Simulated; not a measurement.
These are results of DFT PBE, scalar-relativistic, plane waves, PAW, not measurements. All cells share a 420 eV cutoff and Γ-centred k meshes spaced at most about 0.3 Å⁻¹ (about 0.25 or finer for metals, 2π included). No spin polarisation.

Temperature and zero-point effects are left out.

Two forms of Hf3B were relaxed alike.

1.

```cif
data_structure
_symmetry_space_group_name_H-M 'Pm-3m'
_symmetry_Int_Tables_number 221
_cell_length_a 4.1269
_cell_length_b 4.1269
_cell_length_c 4.1269
_cell_angle_alpha 90.000
_cell_angle_beta 90.000
_cell_angle_gamma 90.000
_cell_volume 70.29
loop_
_atom_site_label
_atom_site_type_symbol
_atom_site_symmetry_multiplicity
_atom_site_Wyckoff_symbol
_atom_site_fract_x
_atom_site_fract_y
_atom_site_fract_z
_atom_site_occupancy
Hf1 Hf 3 c 0.00000 0.50000 0.50000 1
B1 B 1 a 0.00000 0.00000 0.00000 1
```

2.

```cif
data_structure
_symmetry_space_group_name_H-M 'Fm-3m'
_symmetry_Int_Tables_number 225
_cell_length_a 6.5597
_cell_length_b 6.5597
_cell_length_c 6.5597
_cell_angle_alpha 90.000
_cell_angle_beta 90.000
_cell_angle_gamma 90.000
_cell_volume 282.26
loop_
_atom_site_label
_atom_site_type_symbol
_atom_site_symmetry_multiplicity
_atom_site_Wyckoff_symbol
_atom_site_fract_x
_atom_site_fract_y
_atom_site_fract_z
_atom_site_occupancy
Hf1 Hf 4 b 0.50000 0.00000 0.00000 1
Hf2 Hf 8 c 0.25000 0.75000 0.75000 1
B1 B 4 a 0.00000 0.00000 0.00000 1
```

Task: Which form is favoured at zero pressure, and by what margin per atom?

Result: Cell 1 is lower, by 291 meV/atom. Cell 1 has the Cu3Au (L1_2) type, space group Pm-3m (No. 221), 17.6 Å³/atom and no gap on its mesh; cell 2 has the BiF3 (D0_3) type, space group Fm-3m (No. 225), 17.6 Å³/atom and no gap. Counting Hf atoms around B (those within 1.25 times the shortest such distance or 1.15 times the sum of covalent radii; a plus sign parts nearer from farther groups), cell 1 has B 12 and cell 2 has B 8+6. Even the lower one lies +0.31 eV/atom against the reference forms of the elements (uncorrected), so neither is stable at this level. In cell 1, Hf is surrounded by 4 B at 2.92 Å and 8 Hf at 2.92 Å; around B lie 12 Hf at 2.92 Å. In cell 2, Hf on a site of symmetry m-3m is surrounded by 8 Hf at 2.84 Å and 6 B at 3.28 Å; Hf on a site of symmetry -43m is surrounded by 4 B at 2.84 Å, 4 Hf at 2.84 Å and 6 Hf at 3.28 Å; B is surrounded by 8 Hf at 2.84 Å and 6 Hf at 3.28 Å. Both come from invented guesses.

These runs have no spin–orbit coupling, which can matter for Hf. Cells relaxed within their symmetry can be saddle points.

The Cu3Au-type cell wins by 291 meV/atom although both forms occupy 17.6 Å³/atom, so overall packing density doesn't explain the preference. It probably follows the parent metal lattices: at the d-band filling of a group 4 metal, close packing is favoured at low temperature, while the bcc arrangement underlying the BiF3 type is stabilised in elemental Hf only by heat.

That both forms lie above the elements suggests a size mismatch. Boron is much smaller than Hf, yet here it fills a full metal site. The shortest Hf–B contacts, 2.92 and 2.84 Å, are long for such a bond, whereas the equally short Hf–Hf contacts are compressed relative to the metal. Neither lattice offers the B–B bonding that helps make HfB2 so stable, and decomposition into that diboride and Hf would be still more favourable than the elemental reference implies. The result ranks two substitutional arrangements but doesn't rule out a lower-energy Hf3B with boron in interstitial holes.
